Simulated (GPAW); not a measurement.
# AlCl: relaxation of the atoms with PBE

Crystal: AlCl.

```
Al Cl
1.0
     0.00000    2.84863    2.82015
     2.84863    0.00000    2.82015
     2.84863    2.84863    0.00000
Al Cl
1 1
Direct
  0.50000 0.50000 0.50000
  0.00000 0.00000 0.00000
```

The cell was built by a generator and needn't be a form met in nature.

The cell isn't the ideal one: strain = -0.01.

```json
{"Program": "GPAW 26.7.0", "Task": "relaxation of the atoms", "Functional": "PBE", "Potentials or basis": "GPAW PAW data sets (gpaw-data 1.2.1)", "Cutoff": "600 eV", "Basis": "pw", "k mesh": "8 × 8 × 8", "Occupations": "fermi-dirac, width 0.05 eV", "Spin": "no spin polarisation", "Maxiter": "150", "Optimizer": "BFGS", "Fmax": "0.02 eV/Å", "Max steps": "60", "Convergence": "density=1e-05 forces=0.0001"}
```

The band gap on the k mesh is 0.60 eV, direct.

Final structure:
```xyz
2
Lattice="0.0000 2.8486 2.8201 2.8486 0.0000 2.8201 2.8486 2.8486 0.0000" Properties=species:S:1:pos:R:3 pbc="T T T"
Al    2.8486    2.8486    2.8201
Cl    0.0000    0.0000    0.0000
```

Levels at points of the mesh, in eV from the valence-band top:
| k point | band 2 | band 3 | band 4 | band 5 | band 6 | band 7 | band 8 | band 9 |
| --- | --- | --- | --- | --- | --- | --- | --- | --- |
| (0.00, 0.00, 0.00) | -4.78 | -4.73 | -4.73 | -4.02 | 5.26 | 5.26 | 5.35 | 5.43 |
| (0.50, 0.00, 0.50) | -6.92 | -5.63 | -5.55 | -3.34 | 2.50 | 4.06 | 5.10 | 5.27 |
| (0.50, 0.50, 0.00) | -6.95 | -5.60 | -5.60 | -3.35 | 2.47 | 4.19 | 5.11 | 5.11 |
| (0.50, 0.50, 0.50) | -7.81 | -4.92 | -4.92 | 0.00 | 0.60 | 2.31 | 2.37 | 7.31 |

Run time: 24 s on 1 thread of Arm Neoverse V1, with other jobs on the host, peak memory 0.17 GiB.

Caveat: the density grid can change from cell to cell, which puts small steps into energies and stress; the relaxation stopped at its first step, so nothing moved; the real-space grid changes only in steps as the cell moves. A k mesh can miss the band edges.
